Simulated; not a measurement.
What DFT gives for LiBi

```
Bi Li
1.0
     2.54788    1.47102    2.10765
    -2.54788    1.47102    2.10765
     0.00000   -2.94204    2.10765
Bi Li
1 1
Direct
  0.00000 0.00000 0.00000
  0.50000 0.50000 0.50000
```

Level: PBE, no spin polarisation; 420 eV; 9×9×9 Γ-centred mesh; fermi-dirac occupations (width 0.1 eV); the program, fixed geometry.

**Question.** Are the atoms at rest?

**Answer.** The forces vanish by the symmetry of the sites.

**Question.** What do density and ELF say about some of the short contacts?

**Answer.** Bi–Li at 3.13 Å: least valence density 0.06 e/Å³ and ELF 0.03 there. Bi–Bi at 3.62 Å: least valence density 0.13 e/Å³ and ELF 0.29 there. Li–Li at 3.62 Å: least valence density 0.05 e/Å³ and ELF 0.03 there. Both are smooth PAW fields, read partly inside the augmentation spheres.

**Question.** Is the cell too large or too small?

**Answer.** The pressure is -0.2 GPa (compression positive), so with the atoms held at these fractions the cell is close to zero pressure.

**Question.** What happens at the Fermi level?

**Answer.** It is a metal, with about 0.77 states/eV a cell as the mean within 0.25 eV of the Fermi level, mostly Bi p (88 %).

Origin: a known structure type with other elements, at an estimated volume, so it need not be a known compound.

Timing: the run behind this (2 atoms in its input) took 10 s of wall time on one thread (processor not recorded). The program was a development build.
